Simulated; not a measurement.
**FeBCl, a cell with some sites substituted**

```yaml
crystal:
  lattice:
    - [3.74659, -0.00430, 0.00393]
    - [-0.00878, 7.64259, -0.00605]
    - [0.00346, -0.00261, 3.29400]
  atoms:
    - { symbol: Fe, position: [0.02020, 0.11605, 0.47469] }
    - { symbol: Fe, position: [0.51561, 0.87933, 0.06011] }
    - { symbol: Cl, position: [0.99548, 0.34832, 0.99382] }
    - { symbol: Cl, position: [0.57970, 0.68732, 0.56460] }
    - { symbol: B, position: [0.09109, 0.91541, 0.99215] }
    - { symbol: B, position: [0.50080, 0.08242, 0.55733] }
```

Single point with HSE06, collinear spin. Cutoff 420 eV, PAW datasets, 5×3×6 Γ-centred k mesh, methfessel-paxton filling (width 0.0971 eV).

Magnetic state (reached from a saved solution, and it need not be the lowest): Fe1 up, Fe2 up.

Q: Which element gives electrons and which takes them?

A: Bader charges in e: Fe +0.20 to +0.72, B -0.17 to +0.30, Cl -0.55 to -0.50. In the mean Fe gives up most and Cl takes most.

Q: Is the cell too large or too small?

A: The pressure is 7.1 GPa (compression positive), so with the atoms held at these fractions the cell would first expand; the forces are large, so a full relaxation may end otherwise. The principal stresses -0.8, 2.8, 19.1 GPa differ, so its shape would change too.

Q: Give the spin moments.

A: Fe1 +2.98, Fe2 +2.44 μB of spin moment in Bader basins; net size 4.73 μB a cell.

Q: Where is the largest force?

A: The largest is on B5: 4.83 eV/Å, components (-4.35, 2.05, -0.48). It makes 165° with the line to a nearest neighbour, Fe2 at 1.63 Å, pointing away from it.

Q: Is there a gap?

A: It is a metal, with about 1.1 states/eV a cell as the mean within 0.25 eV of the Fermi level, mostly B p (39 %), Fe d (35 %) and Cl p (13 %).

Origin: a cell with some sites substituted, so it need not be a known compound. Caveats: the k mesh is coarse if the cell is a metal; atoms or cell far from equilibrium; the exchange threshold is loose for a stress; the SCF threshold is loose for a stress.

The run behind this (6 atoms in its input) took 20 min (wall time) on 2 threads (processor not recorded). The program was a development build.
